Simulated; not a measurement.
# Is this LiBH4 structure stable?

The structure comes from a generated guess, relaxed at this level; another structure or a mixture of phases may lie lower.

Method: DFT PBE, scalar-relativistic, plane waves, PAW. Cutoff 420 eV, Γ-centred 6×6×4 mesh (12-atom cell), Gaussian smearing of 0.02 eV, no spin polarisation.

```xyz
12
Lattice="4.2107 0.0000 0.0000 2.0673 4.3187 0.0000 0.0196 1.6309 6.7794" Properties=species:S:1:pos:R:3 pbc="T T T"
Li    4.2072    3.3336    6.2100
Li    2.1004    2.5099    2.8223
B     2.1166    3.0501    5.1938
B     4.1891    2.2162    1.8073
H     1.6519    4.0683    5.6957
H     3.7098    1.5213    2.6971
H     2.9663    3.4204    4.3912
H     3.3205    2.5782    1.0208
H     1.2432    2.3871    4.6463
H     0.8307    1.5352    1.2495
H     2.6130    2.3331    6.0567
H     4.6737    3.2407    2.2753
```

Formation energies are uncorrected and refer to the elements' standard structures at the same level (H₂ as a molecule).

Q: These tests were run: energy against the elements; phonons on a 2×2×1 q mesh. What do they show?

A:

```tsv
test	result
energy against the elements	−0.319 eV/atom
phonons on a 2×2×1 q mesh	no imaginary mode on the mesh, but the interpolation dips to 28i cm⁻¹ between its points
```

It fails none of these tests outright. Whether a mixture of other phases lies lower isn't tested here. Undecided within the accuracy: phonons on a 2×2×1 q mesh.

No dispersion correction is applied, so the spacing and binding between layers, chains or molecules are poorly described. With hydrogen, zero-point motion can shift formation energies by some tens of meV/atom. The run for the phonons used a 6×6×4 k mesh.

Wall time of the runs, where recorded: PBE single point (12 atoms), 2.1 s; PBE cell relaxation (12 atoms), 8.4 s; PBE phonon run, 6.7 min. They ran on 4 threads of Intel Xeon 6975P-C (Granite Rapids). Launch command: `dft run input.yaml --threads 4 --pin off --max-ram 8192MiB --backend cpu --events-out ev --progress --plain --runs-dir out`. Each time covers all that its run computed. The hosts were shared, so the times are rough. The program was a development build.
